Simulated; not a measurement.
A plane-wave DFT run (scalar-relativistic PAW potentials unless the input names others): input and command.

```yaml
crystal:
  lattice:
    - [5.9706972776, 0.0, 0.0]
    - [-2.9853486388, 5.1707755207, 0.0]
    - [0.0, 0.0, 43.8808632064]
  atoms:
    - { symbol: Ti, position: [0.3333333333, 0.6666666667, 0.4330520932], spin: 0.83 }
    - { symbol: Ti, position: [0.6666666667, 0.3333333333, 0.4330803719], spin: 0.83 }
    - { symbol: Cl, position: [0.3425878555, -0.0002217317, 0.4650162586] }
    - { symbol: Cl, position: [0.0002217317, 0.3428095872, 0.4650162586] }
    - { symbol: Cl, position: [0.6571904128, 0.6574121445, 0.4650162586] }
    - { symbol: Cl, position: [0.6564593382, 7.01085e-05, 0.4009207191] }
    - { symbol: Cl, position: [-7.01085e-05, 0.6563892297, 0.4009207191] }
    - { symbol: Cl, position: [0.3436107703, 0.3435406618, 0.4009207191] }
    - { symbol: Ti, position: [0.6666666667, 0.3333333333, 0.566919627], spin: 0.83 }
    - { symbol: Ti, position: [0.0, 0.0, 0.5669479103], spin: 0.83 }
    - { symbol: Cl, position: [0.6768740161, 0.6665966396, 0.5990792771] }
    - { symbol: Cl, position: [0.3334033604, 0.0102773765, 0.5990792771] }
    - { symbol: Cl, position: [0.9897226235, 0.3231259839, 0.5990792771] }
    - { symbol: Cl, position: [0.9907455438, 0.6668885103, 0.5349837444] }
    - { symbol: Cl, position: [0.3331114897, 0.3238570335, 0.5349837444] }
    - { symbol: Cl, position: [0.6761429665, 0.0092544562, 0.5349837444] }
  periodic: [true, true, false]
basis:
  ecutwfc: 420
kpoints:
  mp_grid: { grid: [6, 6, 1] }
hamiltonian:
  xc: pbe
  dispersion: d3bj
  hubbard: { sites: [{ species: Ti, l: f, u_eff: 4.0 }] }
scf:
  occupations: { method: gaussian, width: 0.1 }
  max_iter: 75
output:
  forces: true
  eigenvalues: true
  stress: true
magnetization:
  spin_polarized: true
```

```bash
dft run input.yaml --threads 4 --pin off --max-ram 10240MiB --backend cpu --events-out ev --progress --plain --runs-dir out
```

Problem. What will the program do with this input?

Solution. The program refuses it, because of a U on a shell that isn't there (hamiltonian.hubbard: not typed → {"sites": [{"species": "Ti", "l": "f", "u_eff": 4.0}]}). Without that key it is accepted.

Abridged log:
```
Error: inconsistent input (hamiltonian.hubbard.sites[].l, hamiltonian.hubbard.sites[].shell): the file of Ti doesn't list 4f, and it can't be added: PBE doesn't bind the shell 4f of the free atom, whose level lies at +1.05 eV. Type an atom or ion with it (hamiltonian.pseudopotentials.projection_atoms), take another file or name another shell
```

Cost: 1 run of about 0.0052 core-minutes, on AMD EPYC (Zen 3) (shared hosts).